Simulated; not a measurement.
How far is this AgBr from the hull?

These are results of DFT PBE, scalar-relativistic, plane waves, PAW, not measurements. Settings: cutoff 420 eV, Γ-centred meshes spaced at most about 0.3 Å⁻¹ (2π included), Gaussian smearing. No spin polarisation.

Formation energies are uncorrected and refer to the elements' standard structures at the same level. The references include crystalline Br.

Temperature and zero-point effects are left out. The reference form of Br is held partly by dispersion forces, which this level lacks.

The competitors are the elements and 2 reference phases of this chemical system (from databases or known types: Ag2Br3, AgBr), relaxed at the same level; other known phases may be missing.

The candidate was reached from: thin slice cut from a crystal along (001). This is a two-dimensional sheet: the third axis spans vacuum and isn't periodic.

```xyz
4
Lattice="3.9766 0.0000 0.0000 0.0000 3.9766 0.0000 0.0000 0.0000 29.5843" Properties=species:S:1:pos:R:3 pbc="T T F"
Ag    1.9883    0.0000    7.3293
Ag    0.0000    1.9883    9.6707
Br    0.0000    1.9883    6.8023
Br    1.9883    0.0000   10.1978
```

**Question.** Where does it stand against these competitors?

**Answer.** Not the lowest form: another structure of the same formula lies lower. Its formation energy is -0.283 eV/atom. The lowest competing phase at this composition is this:

| phase | space group | source | share of atoms | ΔE_f (eV/atom) |
| --- | --- | --- | --- | --- |
| AgBr | P6_3mc (No. 186) | textbook type | 1.0000 | -0.357 |

The candidate lies 74 meV/atom above this phase. Checks: imaginary modes on a 2×2×1 q mesh (to 52i cm⁻¹). So it is a saddle point, neither stable nor metastable. Shaken at random and relaxed again on a coarse mesh it fell by about 44 meV/atom, so it probably isn't a firm minimum.
